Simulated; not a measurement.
input.yaml

```yaml
crystal:
  lattice:
    - [14.0, 0.0, 0.0]
    - [0.0, 14.4, 0.0]
    - [0.0, 0.0, 14.8]
  atoms:
    - { symbol: Cr, position: [0.5, 0.5, 0.5], spin: 6.0 }
  symmetry: { detect: false, time_reversal: true }
hamiltonian:
  xc: blyp
  pseudopotentials:
    kind: paw
    paw:
      Cr: "pseudopotentials/Cr.paw"
basis:
  ecutwfc: 420
  fft_grid_basis: typed
kpoints:
  mp_grid: { grid: [1, 1, 1], shift: [0, 0, 0] }
magnetization:
  spin_polarized: true
scf:
  occupations: { method: fermi_dirac, width: 0.01 }
```

and its output:

```
Engine: dft, x86_64-unknown-linux-gnu
Pseudopotentials: kind: paw
Pseudopotential: Cr, paw, valence charge 14, recommended cutoff 420 eV (normal) 
Functional definition: BLYP
  parameter beta = 0.0042
  parameter a = 0.04918
  parameter b = 0.132
  parameter c = 0.2533
  parameter d = 0.349
  exchange = b88_x(beta = beta)
  correlation = lyp_c(a = a, b = b, c = c, d = d)
Crystal: 1 atoms, lattice volume = 2983.680 Å³
Basis set: ecut = 420 eV, 58327 PW (Γ), exchange–correlation on 192×200×200 points (8 copies of the dense FFT grid, shifted against one another)
Bands: 14, of which v1, the nominal top of the filled ones, is band 7 counted from 1 (6 counted from 0)
Symmetry: 1 space group operations
k-points: 1
Non-local potential: Cr, projectors of the file, l = 0: 3, l = 1: 2, l = 2: 3, l = 3: 1
PAW form: soft (Blöchl's): semilocal exchange-correlation on the pseudo side does not see the compensation charge
PAW frozen core: Cr, regenerated for the run's functional, and the local potential with it (the file was generated under x = pbe(κ = 0.804, μ = 0.2195149727645171), c = pbe(β = 0.06672455060314922))
PAW one-centre angular grid: Cr, 590 points (default); XC on 64 Gauss nodes
Initial density: superposition of atomic densities (neutral atoms: chi_scale 0, normalization atom)
Starting moments: Σ|m| = 6 μB on 1 of 1 site
Initial wavefunctions: pseudopotential atomic-orbital guess
Functional: x = b88, c = lyp
iter 1 solved again at ethr=1.65e-3 eV; its pass at ethr=3.10e-3 eV (dr2=2.31e-1 eV) is discarded
SCF iter   1: F=—  HF=-3381.067822 eV  |F-HF|=—  |Δ(HF+E_count)|=         —  Δρ=2.79e-3 (↑2.79e-3 ↓2.34e-4)  dr2=2.49e-1  dr2_m=6.14e-2  M=6.000 μB ∫|m|=6.018 μB  β_m=0.30  ethr=1.65e-3  ⟨swp⟩=1.0  Hψ=254  notcnv=0
Mixer restart at iter 1: flushing history
spin=Collinear: Resta preconditioning applied to the charge; magnetization (m = ρ↑ − ρ↓) channel mixes plain (no charge-response kernel on spin).
SCF iter   2: F=—  HF=-3381.020586 eV  |F-HF|=—  |Δ(HF+E_count)|=   4.72e-2  Δρ=4.01e-4 (↑3.00e-4 ↓4.01e-4)  dr2=7.96e-3  dr2_m=2.32e-3  M=6.000 μB ∫|m|=6.016 μB  β_m=0.32  ethr=1.65e-3  ⟨swp⟩=3.5  Hψ=71  notcnv=0
SCF iter   3: F=—  HF=-3381.021360 eV  |F-HF|=—  |Δ(HF+E_count)|=   7.74e-4  Δρ=2.55e-4 (↑1.72e-4 ↓2.55e-4)  dr2=2.62e-3  dr2_m=9.16e-4  M=6.000 μB ∫|m|=6.016 μB  β_m=0.53  ethr=5.69e-5  ⟨swp⟩=3.5  Hψ=75  notcnv=0
SCF iter   4: F=—  HF=-3381.023452 eV  |F-HF|=—  |Δ(HF+E_count)|=   2.09e-3  Δρ=2.46e-5 (↑9.25e-6 ↓2.46e-5)  dr2=1.48e-5  dr2_m=5.62e-6  M=6.000 μB ∫|m|=6.016 μB  β_m=0.64  ethr=1.87e-5  ⟨swp⟩=5.5  Hψ=85  notcnv=0
SCF iter   5: F=—  HF=-3381.025102 eV  |F-HF|=—  |Δ(HF+E_count)|=   1.65e-3  Δρ=5.78e-6 (↑5.78e-6 ↓1.38e-6)  dr2=2.05e-6  dr2_m=2.77e-7  M=6.000 μB ∫|m|=6.016 μB  β_m=0.70  ethr=1.06e-7  ⟨swp⟩=4.5  Hψ=87  notcnv=0  defer=3
SCF iter   6: F=—  HF=-3381.025135 eV  |F-HF|=—  |Δ(HF+E_count)|=   3.33e-5  Δρ=3.94e-6 (↑3.94e-6 ↓3.54e-7)  dr2=2.25e-7  dr2_m=1.25e-7  M=6.000 μB ∫|m|=6.016 μB  β_m=0.85  ethr=1.47e-8  ⟨swp⟩=3.0  Hψ=50  notcnv=0  defer=3
iter 7 did not close the SCF: its close was put off for the exchange–correlation potential of the local minority spin (scf_convergence_deferred on its scf_iter line)
SCF iter   7: F=-3381.025136 eV  HF=-3381.025136 eV  |F-HF|=1.53e-8  |Δ(HF+E_count)|=   6.39e-7  Δρ=4.87e-7 (↑4.87e-7 ↓2.92e-8)  dr2=1.34e-8  dr2_m=1.67e-9  M=6.000 μB ∫|m|=6.016 μB  β_m=0.92  ethr=7.14e-10  ⟨swp⟩=1.0  Hψ=84  notcnv=0
Mixer restart at iter 7: flushing history
SCF iter   8: F=—  HF=-3381.025136 eV  |F-HF|=—  |Δ(HF+E_count)|=         —  Δρ=6.65e-8 (↑6.65e-8 ↓9.99e-9)  dr2=1.88e-10  dr2_m=3.35e-11  M=6.000 μB ∫|m|=6.016 μB  β_m=0.92  ethr=7.14e-10  ⟨swp⟩=2.0  Hψ=36  notcnv=0  defer=3
iter 9 did not close the SCF: its close was put off for the readings that it lacked (scf_convergence_deferred on its scf_iter line)
SCF iter   9: F=-3381.025136 eV  HF=-3381.025136 eV  |F-HF|=8.38e-10  |Δ(HF+E_count)|=  5.75e-10  Δρ=1.84e-7 (↑1.84e-7 ↓8.93e-9)  dr2=1.12e-9  dr2_m=2.14e-10  M=6.000 μB ∫|m|=6.016 μB  β_m=0.92  ethr=1.34e-12  ⟨swp⟩=2.5  Hψ=55  notcnv=0
iter 10 did not close the SCF: its close was put off for the readings that it lacked (scf_convergence_deferred on its scf_iter line)
SCF iter  10: F=-3381.025136 eV  HF=-3381.025136 eV  |F-HF|=9.55e-12  |Δ(HF+E_count)|=  8.69e-11  Δρ=3.10e-8 (↑3.10e-8 ↓8.91e-9)  dr2=3.87e-11  dr2_m=9.27e-12  M=6.000 μB ∫|m|=6.016 μB  β_m=0.96  ethr=1.34e-12  ⟨swp⟩=1.0  Hψ=78  notcnv=0
iter 11 did not close the SCF: its close was put off for the readings that it lacked (scf_convergence_deferred on its scf_iter line)
SCF iter  11: F=-3381.025136 eV  HF=-3381.025136 eV  |F-HF|=1.59e-11  |Δ(HF+E_count)|=  6.82e-12  Δρ=2.61e-8 (↑2.61e-8 ↓1.58e-9)  dr2=2.21e-11  dr2_m=4.17e-12  M=6.000 μB ∫|m|=6.016 μB  β_m=0.94  ethr=1.00e-12  ⟨swp⟩=1.0  Hψ=64  notcnv=0
iter 12 did not close the SCF: its close was put off for the readings that it lacked (scf_convergence_deferred on its scf_iter line)
SCF iter  12: F=-3381.025136 eV  HF=-3381.025136 eV  |F-HF|=2.73e-12  |Δ(HF+E_count)|=  2.73e-12  Δρ=7.03e-10 (↑7.03e-10 ↓3.59e-10)  dr2=4.93e-14  dr2_m=3.72e-15  M=6.000 μB ∫|m|=6.016 μB  β_m=0.80  ethr=1.00e-12  ⟨swp⟩=1.0  Hψ=69  notcnv=0
iter 13 did not close the SCF: its close was put off for the readings that it lacked (scf_convergence_deferred on its scf_iter line)
SCF iter  13: F=-3381.025136 eV  HF=-3381.025136 eV  |F-HF|=3.18e-12  |Δ(HF+E_count)|=  3.64e-12  Δρ=5.82e-10 (↑5.82e-10 ↓5.64e-11)  dr2=5.65e-15  dr2_m=2.61e-15  M=6.000 μB ∫|m|=6.016 μB  β_m=0.84  ethr=1.00e-12  ⟨swp⟩=1.0  Hψ=64  notcnv=0
SCF iter  14: F=-3381.025136 eV  HF=-3381.025136 eV  |F-HF|=9.09e-13  |Δ(HF+E_count)|=  1.36e-12  Δρ=2.04e-10 (↑2.04e-10 ↓2.22e-11)  dr2=1.42e-15  dr2_m=2.39e-16  M=6.000 μB ∫|m|=6.016 μB  ethr=1.00e-12  ⟨swp⟩=1.0  Hψ=64  notcnv=0
SCF 1 converged in 14 iterations: F = -3381.025136 eV  dr2 = 1.42e-15
iteration 14: the least curvature of the free energy that was read at this close is 0.762 (0.903 in the run's own bands): not negative
SCF converged after 14 iterations
Magnetization: 6.0000 μB (10.0000 up, 4.0000 down)
Absolute magnetization: 6.0164 μB (∫|ρ↑−ρ↓|, with the PAW one-centre terms)
Spin contamination: 0.0003 ħ² per cell (⟨S²⟩ above its minimum at these occupations)
Per-site moments (μB) at R_I (Å): [(5.999872801078454, 5.775)]
Free energy (F): -3381.025136 eV
Harris-Foulkes:  -3381.025136 eV  (|F-HF|=9.09e-13)
Internal energy: -3381.025136 eV  (E = F + TS)
E sigma→0 (E₀):  -3381.025136 eV
Fermi energy:    -2.817433 eV
--- Per-component energies (eV) ---
  E_band       = -428.264018
  E_kinetic    = 344.131694
  E_local      = -3941.222234  (includes V_loc(G=0)·N_el)
  E_nonlocal   = 90.769128
  E_hartree    = 1750.813145
  E_xc         = -133.558852
  E_vxc        = -169.244899  (∫ρ·V_xc dr)
  E_paw        = -1214.071487  (= ΣΔE_a)
  E_vpaw       = -254.324376  (= ΣTr[D̂ρ^β])
  E_aug_tail   = 0.000376  (compensation charges beyond the density's cutoff)
  E_ewald      = -277.901696
  E_core_change = 0.014790  (= ΣΔE_core)
  E_smearing   = -0.000000  (= −TS)
  E_closure    = -0.000000  (closes the sum)
  Σ components = -3381.025136   (vs F -3381.025136, Δ=0.00e0)
--- Band table (eV) ---
  k-point 0 ↑: bands = ["-74.3575", "-45.8712", "-45.8712", "-45.8712", "-4.1635", "-3.3762", "-3.3762", "-3.3762", "-3.3762", "-3.3762", "-0.9259", "-0.9244", "-0.9226", "-0.0690"]
  k-point 0 ↓: bands = ["-70.0984", "-41.7166", "-41.7166", "-41.7166", "-2.2748", "0.0626", "0.0628", "0.0657", "0.0658", "0.0659", "0.1183", "0.3451", "0.3593", "0.3745"]
```

Command:

```sh
dft run input.yaml --threads 4 --pin off --max-ram 8192MiB --backend cpu --events-out ev --progress --plain --runs-dir out
```

On 4 threads of Intel(R) Xeon(R) 6975P-C (Granite Rapids) (shared host) this took about 32 s of wall time and 120 s of CPU time, with 1.8 GiB at the peak.
